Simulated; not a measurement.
# Ag(111) / 1 layer Pd(111) / Ag(111): resistance against film thickness

Aim: what a thin film of another metal adds to the resistance, first Ag(111) / 1 layer Pd(111) / Ag(111).

Calculated with an electronic-structure code; plane-wave DFT, PBE, PAW files; ballistic transport by layer matching (Landauer), zero bias.

### 1. The starting structure

The cell holds 9 atoms: 8 Ag and 1 Pd. Its edges and angles: a = 2.889 Å, b = 2.889 Å, c = 20.908 Å, α = 90.0°, β = 90.0°, γ = 120.0°. It derives from Ag and Pd. Regions: lead, 8 atoms (8 Ag); films, 1 atom (1 Pd). The structure is stacked along c, and the current runs across the ab planes.

As a file:

```cif
data_structure
_symmetry_space_group_name_H-M 'P 1'
_symmetry_Int_Tables_number 1
_cell_length_a 2.8894
_cell_length_b 2.8894
_cell_length_c 20.9084
_cell_angle_alpha 90.000
_cell_angle_beta 90.000
_cell_angle_gamma 120.000
_cell_volume 151.17
loop_
_atom_site_label
_atom_site_type_symbol
_atom_site_fract_x
_atom_site_fract_y
_atom_site_fract_z
_atom_site_occupancy
Ag1 Ag 0.00000 0.00000 0.05642 1
Ag2 Ag 0.33333 0.66667 0.16925 1
Ag3 Ag 0.66667 0.33333 0.28208 1
Ag4 Ag 0.00000 0.00000 0.39492 1
Pd5 Pd 0.33333 0.66667 0.50000 1
Ag6 Ag 0.66667 0.33333 0.60508 1
Ag7 Ag 0.00000 0.00000 0.71792 1
Ag8 Ag 0.33333 0.66667 0.83075 1
Ag9 Ag 0.66667 0.33333 0.94358 1
```

### 2. With 1 layer

The film is laid into the lead at the lead's in-plane lattice, and the cell closes on the lead's own image. The mesh across the current, 28×28, is finer than the density's, because channels open and close sharply across the zone. Energies from -1 to 1 eV in steps of 0.036 eV cover the slope of the Fermi function at 300 K, so the program can form a conductance.

Input file input.yaml:

```yaml
crystal:
  lattice:
    - [2.8893797293, 0.0, 0.0]
    - [-1.4446898646, 2.5022762467, 0.0]
    - [0.0, 0.0, 20.9084315314]
  atoms:
    - { symbol: Ag, position: [0.0, 0.0, 0.0564166821] }
    - { symbol: Ag, position: [0.3333333333, 0.6666666667, 0.1692500463] }
    - { symbol: Ag, position: [0.6666666667, 0.3333333333, 0.2820834105] }
    - { symbol: Ag, position: [0.0, 0.0, 0.3949167747] }
    - { symbol: Pd, position: [0.3333333333, 0.6666666667, 0.5] }
    - { symbol: Ag, position: [0.6666666667, 0.3333333333, 0.6050832253] }
    - { symbol: Ag, position: [0.0, 0.0, 0.7179165895] }
    - { symbol: Ag, position: [0.3333333333, 0.6666666667, 0.8307499537] }
    - { symbol: Ag, position: [0.6666666667, 0.3333333333, 0.9435833179] }
kpoints:
  mp_grid: { grid: [15, 15, 2] }
hamiltonian:
  xc: pbe
scf:
  occupations: { method: fermi_dirac, width: 0.1 }
output:
  transmission: { leads: [[0, 1]], kmesh: [28, 28], e_range: [-1.0, 1.0], de: 0.036 }
  write_potential: true
  write_density: true
  volumetric_format: npy
  elf: true
```

On the command line:

```
$ dft run input.yaml --threads 4 --pin off --max-ram 8192MiB --backend cpu --events-out ev --progress --plain --runs-dir out
```

Numbers of over 12 decimals in the logs are rounded to 6 here.

Log:

```text
Engine: dft, aarch64-unknown-linux-gnu
Pseudopotentials: kind: paw
Pseudopotential: Ag, paw, valence charge 19, recommended cutoff 420 eV (normal), Ag.paw
Pseudopotential: Pd, paw, valence charge 18, recommended cutoff 420 eV (normal), Pd.paw
Functional definition: PBE
  parameter kappa = 0.804
  parameter beta = 0.066725
  exchange = pbe_x(kappa = kappa, mu = beta*pi^2/3)
  correlation = pbe_c(beta = beta)
Crystal: 9 atoms, lattice volume = 151.169 Å³
Basis set: ecut = 420 eV, 2949 PW (Γ)
Bands: 102, of which v1, the nominal top of the filled ones, is band 85 counted from 1 (84 counted from 0)
Symmetry: 12 space group operations
Space group: P-3m1 (ITA 164), of the structure as read, at distance tolerance 5.3e-5 Å
k-points: 54 of 450
Non-local potential: Ag, projectors of the file, l = 0: 3, l = 1: 2, l = 2: 2, l = 3: 1
Non-local potential: Pd, projectors of the file, l = 0: 2, l = 1: 2, l = 2: 2, l = 3: 1
PAW form: soft (Blöchl's): semilocal exchange-correlation on the pseudo side does not see the compensation charge
PAW one-centre angular grid: Ag, 590 points (default); XC on 64 Gauss nodes
PAW one-centre angular grid: Pd, 590 points (default); XC on 64 Gauss nodes
Initial density: superposition of atomic densities (neutral atoms: chi_scale 0, normalization atom), corrected by the library's trained network
Initial wavefunctions: pseudopotential atomic-orbital guess
Functional: x = pbe(κ = 0.804, μ = 0.219515), c = pbe(β = 0.066725)
SCF iter   1: F=—  HF=-67697.353074 eV  |F-HF|=—  |Δ(HF+E_count)|=         —  Δρ=6.95e-3  dr2=1.47e0  ethr=1.77e-3  ⟨swp⟩=5.2  Hψ=17283  notcnv=0  defer=241
preconditioner: auto → Kerker (q_TF=auto, 2.782 Å⁻¹)  [metal: Δε(μ)=0.008 eV  Ē_g=10.839 eV  σ=0.100 eV  W_gap=0.02  n_scr=60 (ndim 8)  ℏωp=29.9 eV  f_vac=0.000  D(μ)=3.45/eV (n_scr^D=12)]
SCF iter   2: F=—  HF=-67697.345927 eV  |F-HF|=—  |Δ(HF+E_count)|=   7.15e-3  Δρ=3.30e-3  dr2=6.93e-1  ethr=8.66e-4  ⟨swp⟩=1.1  Hψ=6386  notcnv=0  defer=265
SCF iter   3: F=—  HF=-67697.335482 eV  |F-HF|=—  |Δ(HF+E_count)|=   1.04e-2  Δρ=1.29e-3  dr2=1.38e-1  ethr=4.08e-4  ⟨swp⟩=1.0  Hψ=5077  notcnv=0  defer=265
SCF iter   4: F=—  HF=-67697.332526 eV  |F-HF|=—  |Δ(HF+E_count)|=   2.96e-3  Δρ=4.18e-4  dr2=3.67e-3  ethr=8.10e-5  ⟨swp⟩=1.0  Hψ=5077  notcnv=0  defer=265
SCF iter   5: F=—  HF=-67697.332420 eV  |F-HF|=—  |Δ(HF+E_count)|=   1.06e-4  Δρ=1.27e-4  dr2=1.42e-4  ethr=2.16e-6  ⟨swp⟩=1.0  Hψ=5077  notcnv=0  defer=265
SCF iter   6: F=—  HF=-67697.332424 eV  |F-HF|=—  |Δ(HF+E_count)|=   3.54e-6  Δρ=5.08e-5  dr2=2.64e-5  ethr=8.33e-8  ⟨swp⟩=1.4  Hψ=5146  notcnv=0  defer=265
SCF iter   7: F=—  HF=-67697.332424 eV  |F-HF|=—  |Δ(HF+E_count)|=   1.43e-7  Δρ=2.10e-5  dr2=2.94e-6  ethr=1.55e-8  ⟨swp⟩=1.1  Hψ=5389  notcnv=0  defer=298
SCF iter   8: F=—  HF=-67697.332424 eV  |F-HF|=—  |Δ(HF+E_count)|=   2.29e-7  Δρ=6.93e-6  dr2=2.82e-7  ethr=1.73e-9  ⟨swp⟩=1.6  Hψ=5756  notcnv=0  defer=298
SCF iter   9: F=-67697.332424 eV  HF=-67697.332424 eV  |F-HF|=4.47e-8  |Δ(HF+E_count)|=   2.31e-8  Δρ=2.39e-6  dr2=5.07e-8  ethr=5.88e-11  ⟨swp⟩=7.9  Hψ=18009  notcnv=0
SCF 1 converged in 9 iterations: F = -67697.332424 eV  dr2 = 5.07e-8
  greatest PAW one-centre occupation: 1.000 electrons in one spin orbital (limit 2), on the Ag atom at site 8 (counted from 0), in its partial waves of l = 0
transmission: 216 of 2160 steps passed
transmission: 432 of 2160 steps passed
[...]
transmission: 2160 of 2160 steps passed
SCF converged after 9 iterations
Free energy (F): -67697.332424 eV
Harris-Foulkes:  -67697.332424 eV  (|F-HF|=4.47e-8)
Internal energy: -67697.236634 eV  (E = F + TS)
E sigma→0 (E₀):  -67697.284529 eV
Entropy (-TS):   -0.095790 eV (-10.643 meV/atom)
Fermi energy:    17.623529 eV
--- Per-component energies (eV) ---
  E_band       = -2010.043373
  E_kinetic    = 4735.502719
  E_local      = -19385.281763  (includes V_loc(G=0)·N_el)
  E_nonlocal   = 856.616770
  E_hartree    = 8748.546296
  E_xc         = -1649.592348
  E_vxc        = -2093.563820  (∫ρ·V_xc dr)
  E_paw        = -34965.757347  (= ΣΔE_a)
  E_vpaw       = -3620.410121  (= ΣTr[D̂ρ^β])
  E_aug_tail   = 0.002805  (compensation charges beyond the density's cutoff)
  E_ewald      = -26037.273766
  E_smearing   = -0.095790  (= −TS)
  E_closure    = 0.000000  (closes the sum)
  Σ components = -67697.332424   (vs F -67697.332424, Δ=0.00e0)
--- Band table (eV; the first three rows and the last of 54) ---
  k-point 0: bands = [... 81 lower, 14.5465, 14.5465, 14.9573, 15.6244, 15.6244, 16.6938, 16.7487, 16.7487, ... 13 higher]
  k-point 1: bands = [... 81 lower, 14.5163, 14.5386, 15.6245, 15.6245, 15.6856, 15.7730, 16.7487, 16.7487, ... 13 higher]
  k-point 2: bands = [... 81 lower, 14.5387, 14.8890, 15.2890, 15.5663, 15.6862, 16.4313, 16.7434, 17.0726, ... 13 higher]
  k-point 53: bands = [... 81 lower, 20.7661, 20.7661, 20.7725, 20.9690, 20.9690, 21.1118, 21.3276, 21.6415, ... 13 higher]
--- Transmission ---
  basis      : 61 plane waves across, 27 finite elements along
  points     : 80, standing for a mesh of 28 x 28
  filling    : by the input's occupations and mesh, since the crystals that have channels conduct as metals do. If one of these is a semiconductor, that mesh has misplaced its level
  energies   : 56 from -1.000000 to 0.980000 eV about the Fermi level, 0.036000 eV apart; the leads are filled to 0.000000 eV, and channels, transmission and decay are at 0.008000 eV
  crystal 0  : Ag1, at the sites [0, 1], period 2.3592 Å, over 18.87 Å; its Hamiltonian steps by up to 13.1 meV
    offset         : up to 0.0000 Å between an atom of the period and one for which it stands
    filled         : 44.5 meV over the level at which it is neutral
    channels       : 7.844388e-1 a spin
    conductance    : 8.4474e14 S/m² at 300 K; may be off by some 0.0 % by where its bands' edges are placed, 3.5 % from the k-mesh, 0.1 % from the distance to neutral
    slowest decay  : 0.0461 /Å at (0.0714, 0.0000)
  junction   : crystal 0 to crystal 0, 0.70 to 19.25 Å
    transmission   : 5.911635e-1 a spin
    conductance    : 6.3293e14 S/m² at 300 K (6.0859e14 on every other point, 6.3294e14 on every other energy)
    error estimate : 0.0 % from the energy spacing and 0.0 % from band edges of the leads and from resonances (wavevectors taken as independent; lower de), 3.5 % from the k-mesh, 1.6 % from the steps of its leads' Hamiltonians or their offsets (lay more layers), 0.3 % from the distance to neutral
    resistance     : 3.9616e-4 Ω µm² beyond half of each lead's own
```

Elapsed: 77 s, on 4 threads of Arm Neoverse V1, shared host; peak memory 0.92 GiB; 5 min of CPU time.

Numbers from this step:

```yaml
free_energy: -67697.3324 eV
energy_at_zero_smearing: -67697.2845 eV
fermi_energy: 17.62 eV
cell_area: 7.230 Å²
step_of_the_lead_s_potential: 13.1 meV
ballistic_conductance_of_the_lead: 8.45e14 S/m²
estimated_errors_of_the_lead_s_conductance: 0, 3.5, 0.1 % (band edges, k-mesh, distance from neutral)
lead_conductance_per_cell: 0.7883 G₀
conductance_of_the_junction: 6.33e14 S/m²
junction_conductance_per_cell: 0.5906 G₀
estimated_errors_of_the_junction_s_conductance: 0, 0, 3.5, 1.6, 0.3 % (energy step, band edges, k-mesh, leads' steps, distance from neutral)
area_resistance_that_the_stack_adds_contact_term_taken_off_spin_by_spin: 0.3962 fΩ m²
```

Per spin. Table of transmission, zone mean by energy, zero at the Fermi level:

| energy (eV) | transmission, zone mean |
| --- | --- |
| -1.000 | 0.474 |
| -0.892 | 0.558 |
| -0.856 | 0.573 |
| -0.820 | 0.559 |
| -0.712 | 0.587 |
| -0.676 | 0.591 |
| -0.640 | 0.590 |
| -0.532 | 0.561 |
| -0.424 | 0.582 |
| -0.352 | 0.590 |
| -0.244 | 0.564 |
| -0.136 | 0.577 |
| -0.064 | 0.589 |
| 0.008 | 0.591 |
| 0.044 | 0.591 |
| 0.116 | 0.593 |
| 0.224 | 0.607 |
| 0.332 | 0.620 |
| 0.404 | 0.625 |
| 0.512 | 0.633 |
| 0.620 | 0.640 |
| 0.692 | 0.646 |
| 0.800 | 0.656 |
| 0.872 | 0.661 |
| 0.980 | 0.668 |

Per spin. Open channels, zone mean, lead against energy, zero at the Fermi level:

| energy (eV) | open channels, zone mean, lead |
| --- | --- |
| -1.000 | 0.690 |
| -0.964 | 0.690 |
| -0.892 | 0.690 |
| -0.856 | 0.698 |
| -0.784 | 0.698 |
| -0.748 | 0.698 |
| -0.676 | 0.698 |
| -0.640 | 0.705 |
| -0.568 | 0.767 |
| -0.532 | 0.782 |
| -0.460 | 0.800 |
| -0.424 | 0.800 |
| -0.352 | 0.792 |
| -0.316 | 0.792 |
| -0.244 | 0.792 |
| -0.208 | 0.792 |
| -0.136 | 0.792 |
| -0.100 | 0.792 |
| -0.028 | 0.784 |
| 0.008 | 0.784 |
| 0.080 | 0.815 |
| 0.116 | 0.846 |
| 0.188 | 0.861 |
| 0.224 | 0.846 |
| 0.296 | 0.846 |
| 0.332 | 0.846 |
| 0.404 | 0.838 |
| 0.440 | 0.838 |
| 0.512 | 0.838 |
| 0.548 | 0.838 |
| 0.620 | 0.838 |
| 0.656 | 0.838 |
| 0.728 | 0.823 |
| 0.764 | 0.823 |
| 0.836 | 0.846 |
| 0.872 | 0.861 |
| 0.944 | 0.869 |
| 0.980 | 0.869 |

Transmission over k1 and k2. At 0.0080 eV from the Fermi level.

Ten even steps from '0' (0.000) to '9' (1.000), each cell a mean:
```
5998643223457996100000000000
4899765434467999510000000000
3779999999999999652000000000
2549999999999999944200000000
2318999999999999994320000000
2318999999999999999422100000
2317999999888899999951310000
3528999998876778999998343000
4749999998752236899999966510
5879999998740001589999998873
7999999999850000068999999998
5488999999874000047899999989
4026679999987521147899999957
3001444899999876677899999825
2000023279999998888999999714
2000001315999999999999999803
2000000122599999999999999813
2000000003459999999999999934
3000000000256999999999999966
4000000000026999876555678998
5000000000002799753222346899
7433221112233586543222234456
```
Columns: k1 (b1) from -0.5 to 0.464; rows upwards: k2 (b2) from -0.5 to 0.464.

Open channels over k1 and k2. At 0.0080 eV from the Fermi level.

Ten even steps from '_' (0.00) to '@' (1.00), each cell a mean:
```
@@@@@@@@@@@@@@@@@@@@@@@@@@@@@@@@@@____________________##
@@@@@@@@@@@@@@@@@@@@@@@@@@@@@@@@@@==____________________
@@@@@@@@@@@@@@@@@@@@@@@@@@@@@@@@@@@@**__________________
@@@@@@@@@@@@@@@@@@@@@@@@@@@@@@@@@@@@@@%%________________
@@@@@@@@@@@@@@@@@@@@@@@@@@@@@@@@@@@@@@@@@@::____________
@@@@@@@@@@@@@@@@@@@@@@@@@@@@@@@@@@@@@@@@@@@@++__________
@@@@@@@@@@@@@@@@@@@@@@@@@@@@@@@@@@@@@@@@@@@@@@##________
@@@@@@@@@@@@@@@@@@@@@@@@@@@@@@@@@@@@@@@@@@@@@@@@@@..____
@@@@@@@@@@@@@@@@@@@@@@@@******@@@@@@@@@@@@@@@@@@@@@@----
@@@@@@@@@@@@@@@@@@@@@@@@______==@@@@@@@@@@@@@@@@@@@@@@@@
@@@@@@@@@@@@@@@@@@@@@@@@________::@@@@@@@@@@@@@@@@@@@@@@
@@@@@@@@@@@@@@@@@@@@@@@@@@::______@@@@@@@@@@@@@@@@@@@@@@
@@++++@@@@@@@@@@@@@@@@@@@@@@======@@@@@@@@@@@@@@@@@@@@@@
@@____--@@@@@@@@@@@@@@@@@@@@@@@@@@@@@@@@@@@@@@@@@@@@@@@@
@@______..@@@@@@@@@@@@@@@@@@@@@@@@@@@@@@@@@@@@@@@@@@@@@@
@@__________##@@@@@@@@@@@@@@@@@@@@@@@@@@@@@@@@@@@@@@@@@@
@@____________++@@@@@@@@@@@@@@@@@@@@@@@@@@@@@@@@@@@@@@@@
@@______________::@@@@@@@@@@@@@@@@@@@@@@@@@@@@@@@@@@@@@@
@@__________________%%@@@@@@@@@@@@@@@@@@@@@@@@@@@@@@@@@@
@@____________________**@@@@@@@@@@@@@@@@@@@@@@@@@@@@@@@@
@@++____________________@@@@@@@@@@@@@@@@@@@@@@@@@@@@@@@@
@@@@####################@@@@@@@@@@@@@@@@@@@@@@@@@@@@@@@@
```
Columns: k1 (b1) from -0.5 to 0.464; rows upwards: k2 (b2) from -0.5 to 0.464.

Electrostatic potential energy in the ca plane at fractional y = 0.667, with atoms of Ag and Pd within 0.2 Å of it. With pseudopotentials it is smooth inside the atoms' cores, unlike the true potential.

Ten even steps from '0' (-25 eV) to '9' (20 eV), each cell a mean:
```
57899999999755799865689999999865689975579999
57899999999755799865689999999865689975579999
78998766899877899987799876789987899987789987
99996323589999999999999620169999999999999863
99985100379999999999998300038999999999999830
99984100379999999999998300038999999999999730
99996312589999999999999510158999999999999852
78998756899877899987899865689987899987789986
```
Columns run along c (16.0 Å, from fractional 0.06 to 0.83 of the cell; values clipped at the 3rd and 97th percentile), rows up along a (2.9 Å). Atoms in or near the plane, at fractional coordinates: Ag at (0.17, 0.33), Pd at (0.50, 0.33).

Valence density in the ca plane at fractional y = 0.667, with atoms of Ag and Pd within 0.2 Å of it. It is the smooth field of the valence electrons, not physical close to the nuclei.

Values in e/Å³, 5 rows by 16 columns, each cell a mean:
```
 1  0  0  0  1  0  1  1  0  0  0  1  0  1  1  0
 1  0  1  0  1  0  0  1  0  1  0  1  0  1  0  0
 0  2  9  1  0  0  0  0  3  7  0  0  0  0  0  4
 0  2 13  1  0  0  0  0  3 10  1  0  0  0  0  6
 0  0  2  0  0  0  0  0  1  2  0  0  0  0  0  1
```
Columns run along c (16.0 Å, from fractional 0.06 to 0.83 of the cell), rows up along a (2.9 Å). Atoms in or near the plane, at fractional coordinates: Ag at (0.17, 0.33), Pd at (0.50, 0.33).

ELF in the ca plane at fractional y = 0.667, with atoms of Ag and Pd within 0.2 Å of it. It is the smooth field of the valence electrons, not physical close to the nuclei.

Ten even steps from '0' (0.16) to '9' (0.80), each cell a mean:
```
31000000000122100023200000000023200012210000
31000000000123100023200000000023200013210000
10000122000011000011100022200011100001100001
00001465300000000000000255530000000000000025
00003798410000000000001452441000000000000148
00003798510000000000001442441000000000000148
00002566300000000000000355530000000000000035
10000132000011000001000123210001100001100002
```
Columns run along c (16.0 Å, from fractional 0.06 to 0.83 of the cell), rows up along a (2.9 Å). Atoms in or near the plane, at fractional coordinates: Ag at (0.17, 0.33), Pd at (0.50, 0.33).

The lead's potential steps by 13 meV from period to period, small in itself. The program estimates the junction's conductance to 3.5 % from the k-mesh, 0.3 % from the leads' distance from neutral and 1.6 % from their steps.

By hand: 1/G − 1/G_lead = 1/0.6329 − 1/0.8447 = 0.396 fΩ m² with G in 10¹⁵ S/m².

### 3. With 3 layers, k-mesh 15×15×1, film layers 3

The stack now holds 3 film layers; the k-mesh follows the cell, and the energies span -0.27 to 0.27 eV.

System of this step: Ag(111) / 3 layers Pd(111) / Ag(111). The cell holds 11 atoms: 8 Ag and 3 Pd. Cell: a = 2.889 Å, b = 2.889 Å, c = 25.034 Å, α = 86.7°, β = 93.3°, γ = 120.0°. It derives from Ag and Pd. Regions: lead, 8 atoms (8 Ag); films, 3 atoms (3 Pd). The structure is stacked along c, and the current runs across the ab planes.

Input file input.yaml:

```yaml
crystal:
  lattice:
    - [2.8893797293, 0.0, 0.0]
    - [-1.4446898646, 2.5022762467, 0.0]
    - [-1.4446898646, 0.8340920822, 24.9785958748]
  atoms:
    - { symbol: Ag, position: [0.0157412683, 0.9842587317, 0.0472238048] }
    - { symbol: Ag, position: [0.3805571381, 0.6194428619, 0.1416714143] }
    - { symbol: Ag, position: [0.7453730079, 0.2546269921, 0.2361190238] }
    - { symbol: Ag, position: [0.1101888778, 0.8898111222, 0.3305666334] }
    - { symbol: Pd, position: [0.4728423196, 0.5271576804, 0.4185269588] }
    - { symbol: Pd, position: [0.8333333333, 0.1666666667, 0.5] }
    - { symbol: Pd, position: [0.1938243471, 0.8061756529, 0.5814730412] }
    - { symbol: Ag, position: [0.5564777889, 0.4435222111, 0.6694333666] }
    - { symbol: Ag, position: [0.9212936587, 0.0787063413, 0.7638809762] }
    - { symbol: Ag, position: [0.2861095286, 0.7138904714, 0.8583285857] }
    - { symbol: Ag, position: [0.6509253984, 0.3490746016, 0.9527761952] }
kpoints:
  mp_grid: { grid: [15, 15, 1] }
hamiltonian:
  xc: pbe
scf:
  occupations: { method: fermi_dirac, width: 0.1 }
output:
  transmission:
    leads: [[0, 1]]
    kmesh: [28, 28]
    e_range: [-0.27, 0.27]
    de: 0.036
  write_potential: true
  write_density: true
  volumetric_format: npy
```

Log:

```text
[...]
--- Transmission ---
  basis      : 61 plane waves across, 33 finite elements along
  points     : 211, standing for a mesh of 28 x 28
[...]
filled         : 36.4 meV over the level at which it is neutral
    channels       : 7.844388e-1 a spin
[...]
slowest decay  : 0.0467 /Å at (0.0714, 0.0000)
  junction   : crystal 0 to crystal 0, 0.70 to 23.32 Å
    transmission   : 5.256047e-1 a spin
[...]
resistance     : 6.2164e-4 Ω µm² beyond half of each lead's own
[key lines of the parts left out:]
SCF converged after 9 iterations
Free energy (F): -81642.811804 eV
Fermi energy:    17.975170 eV
```

Run time: 2 min. Hardware: 4 threads; peak memory 1.3 GiB.

This step gave:

```yaml
free_energy: -81642.8118 eV
energy_at_zero_smearing: -81642.7058 eV
fermi_energy: 17.98 eV
step_of_the_lead_s_potential: 10.3 meV
ballistic_conductance_of_the_lead: 8.44e14 S/m²
estimated_errors_of_the_lead_s_conductance: 0, 3.6, 0 % (band edges, k-mesh, distance from neutral)
lead_conductance_per_cell: 0.7876 G₀
conductance_of_the_junction: 5.54e14 S/m²
junction_conductance_per_cell: 0.5165 G₀
estimated_errors_of_the_junction_s_conductance: 0, 0, 3.4, 3.1, 2 % (energy step, band edges, k-mesh, leads' steps, distance from neutral)
area_resistance_that_the_stack_adds_contact_term_taken_off_spin_by_spin: 0.6216 fΩ m²
```

Per spin. Transmission, zone mean against energy, zero at the Fermi level:

| energy (eV) | transmission, zone mean |
| --- | --- |
| -0.270 | 0.529 |
| -0.234 | 0.510 |
| -0.198 | 0.514 |
| -0.162 | 0.532 |
| -0.126 | 0.560 |
| -0.090 | 0.502 |
| -0.054 | 0.483 |
| -0.018 | 0.507 |
| 0.018 | 0.526 |
| 0.054 | 0.540 |
| 0.090 | 0.546 |
| 0.126 | 0.546 |
| 0.162 | 0.538 |
| 0.198 | 0.556 |
| 0.234 | 0.561 |
| 0.270 | 0.566 |

The conductance of the junction is 5.5e14 S/m², 13 % under the 6.3e14 S/m² of the last finished run.

(Continued in part 2 of 2.)

[Logs are printed without paths, hosts, clocks, repeated set-up lines and the standing remarks that a program may print on its own settings, such as how far it seeks lower states.]

[Hosts, paths, dates, database ids (printed as entryN), source tags and the programs' standing remarks are cut or masked in the printed files.]
